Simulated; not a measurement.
SiS2 (1T monolayer) at its r2SCAN geometry, run at 3 levels of theory. Values at 0 K without nuclear motion; spin polarisation is off, and the phase may be a hypothetical one.

The LDA input:
```yaml
crystal:
  lattice:
    - [3.2881898868, 0.0, 0.0]
    - [-1.6440949434, 2.8476559744, 0.0]
    - [0.0, 0.0, 28.983112528]
  atoms:
    - { symbol: Si, position: [0.0, 0.0, 0.3105256549] }
    - { symbol: S, position: [0.3333333333, 0.6666666667, 0.3557661592] }
    - { symbol: S, position: [0.6666666667, 0.3333333333, 0.2652851507] }
  periodic: [true, true, false]
kpoints:
  mp_grid: { grid: [12, 12, 1] }
  band_path:
    path:
      - [0.0, 0.0, 0.0]
      - [0.5, 0.0, 0.0]
      - [0.3333333333, 0.3333333333, 0.0]
      - [0.0, 0.140625, 0.0]
      - [0.0, 0.5, 0.0]
    npoints: 1
hamiltonian:
  xc: lda
scf:
  occupations: { method: fixed }
  n_extra_bands: 4
output:
  forces: true
  stress: true
  eigenvalues: true
```

Main results, then, where recorded, the levels near the gap in eV from the Fermi energy (columns number the bands from 0), one row a point of the path (Γ, M, K, Γ–M (0.28), M):
```
Crystal: 3 atoms, lattice volume = 271.387 Å³
Symmetry: 12 space group operations
Space group: P-3m1 (ITA 164)
```
```
Basis set: ecut = 420 eV, 5425 PW (Γ)
k-points: 19 of 144
SCF 1 converged in 6 iterations: F = -2349.535049 eV  dr2 = 5.76e-8
Free energy (F): -2349.535049 eV
Fermi energy:    -6.690728 eV
--- Forces (eV/Å), atoms counted from 1 ---
  atom   1  Si      0.00000      0.00000      0.00000
  atom   2  S       0.00000      0.00000    -0.10733
  atom   3  S       0.00000      0.00000      0.10733
--- 2D stress c σ (N/m, compression-positive) ---
       -2.056447       0.000000       0.000000
        0.000000      -2.056447       0.000000
        0.000000       0.000000       0.000000
  P = ½ c Tr σ = -2.0564 N/m
```
```tsv
band_5	band_6	band_7	band_8	band_9	band_10
-0.452	-0.391	-0.391	3.794	4.429	5.156
-2.493	-1.015	-0.588	1.293	5.027	5.300
-4.370	-1.007	-1.007	3.146	6.509	6.509
-1.246	-0.945	0.012	3.851	5.227	5.712
-2.493	-1.015	-0.588	1.293	5.027	5.300
```

LDA gives an indirect gap of 1.28 eV, from Γ–M (0.28 of the way from Γ) to M; the least direct gap is 1.88 eV at M.

**Question.** Another run on the same cell gave
```
Basis set: ecut = 500 eV, 6759 PW (Γ)
k-points: 19 of 144
SCF 1 converged in 7 iterations: F = -2452.553085 eV  dr2 = 3.20e-9
Free energy (F): -2452.553085 eV
Fermi energy:    -6.794614 eV
--- Forces (eV/Å), atoms counted from 1 ---
  atom   1  Si      0.00000      0.00000      0.00000
  atom   2  S       0.00000      0.00000    -0.00007
  atom   3  S       0.00000      0.00000      0.00007
--- 2D stress c σ (N/m, compression-positive) ---
        0.001991       0.000000       0.000000
        0.000000       0.001991       0.000000
        0.000000       0.000000       0.000000
  P = ½ c Tr σ = 0.0020 N/m
```
```tsv
band_5	band_6	band_7	band_8	band_9	band_10
-0.477	-0.387	-0.387	4.614	5.156	5.673
-2.559	-1.032	-0.604	1.808	5.696	5.919
-4.494	-1.026	-1.026	3.682	7.194	7.194
-1.224	-0.951	0.013	4.402	6.032	6.262
-2.559	-1.032	-0.604	1.808	5.696	5.919
```
Which level of theory and mesh gave it?

**Answer.** It is r2SCAN, on 12×12×1; the blocks that differ from the first input, but for the band path:
```yaml
hamiltonian:
  xc: r2scan
```
r2SCAN gives an indirect gap of 1.80 eV, from Γ–M (0.28 of the way from Γ) to M; the least direct gap is 2.41 eV at M. The mean stress is close to zero (0.00 N/m).

PBE0. Against the first input these blocks differ (the band path and keys that only write files left aside):
```yaml
kpoints:
  mp_grid: { grid: [6, 6, 1] }
hamiltonian:
  xc: pbe0
```

```
Basis set: ecut = 420 eV, 5425 PW (Γ)
k-points: 7 of 36
SCF 1 stopped early in 4 iterations: F = -2441.580357 eV  dr2 = 2.18e-5
Exchange kernel: α = 0.2500, full range, Wigner–Seitz truncation, v(0) = 15381.9570 eV·Å³, q-mesh 6×6×1
SCF 2 stopped early in 6 iterations: F = -2443.744286 eV  dr2 = 2.95e-6
hybrid outer 1: dexx = +9.245e-3 eV, tail = 9.30e-6 eV
SCF 3 converged in 5 iterations: F = -2443.744272 eV  dr2 = 5.32e-10
hybrid outer 2: dexx = +3.378e-7 eV, tail = 2.49e-9 eV, Δε = 2.53e-3 eV, ΔF = 3.22e-3 eV/Å
Free energy (F): -2443.744272 eV
Fermi energy:    -7.468038 eV
--- Forces (eV/Å), atoms counted from 1 ---
  atom   1  Si      0.00000      0.00000      0.00000
  atom   2  S       0.00000      0.00000    -0.21742
  atom   3  S       0.00000      0.00000      0.21742
--- 2D stress c σ (N/m, compression-positive) ---
       -0.925210       0.000000       0.000000
        0.000000      -0.925210       0.000000
        0.000000       0.000000       0.000000
  P = ½ c Tr σ = -0.9252 N/m
```
```tsv
band_5	band_6	band_7	band_8	band_9	band_10
-0.477	-0.447	-0.447	5.750	6.344	7.139
-2.822	-1.177	-0.643	3.013	6.983	7.142
-4.816	-1.157	-1.157	5.004	8.528	8.528
-1.312	-1.115	0.014	5.740	7.078	7.669
-2.822	-1.177	-0.643	3.013	6.983	7.142
```

PBE0 gives an indirect gap of 3.00 eV, from Γ–M (0.28 of the way from Γ) to M; the least direct gap is 3.66 eV at M. With the atoms held, the mean in-plane stress is -0.9 N/m (compression positive). (The program warns that its thresholds are loose for a hybrid's stress.)

Small level splittings and stresses of the hybrids carry the error of their coarser meshes.

Totals of different functionals can't be compared.

The meshes of the hybrids are coarse, so their gaps aren't converged to the digits shown.

For some runs the program warns that the potential is rough where the density is thin, which bears on empty states near the vacuum.

Wall-clock times with 3 atoms in the input: LDA single point, 2.2 s on 2 threads; PBE band structure, 3 s on 2 threads; PBE relaxation, 4.9 s on one NVIDIA H100 GPU, with 2 threads; r2SCAN relaxation, 6.3 s on one NVIDIA H100 GPU, with 2 threads; r2SCAN single point, 7 s on 2 threads; PBE0 single point, 15 s on one NVIDIA H100 GPU, with 2 threads. They ran on 2 threads of AMD EPYC 7R13 (Zen 3), plus one NVIDIA H100 GPU for 3 of the runs. Each time covers all that its run computed. The hosts were shared, so the times are rough. The program was a development build.
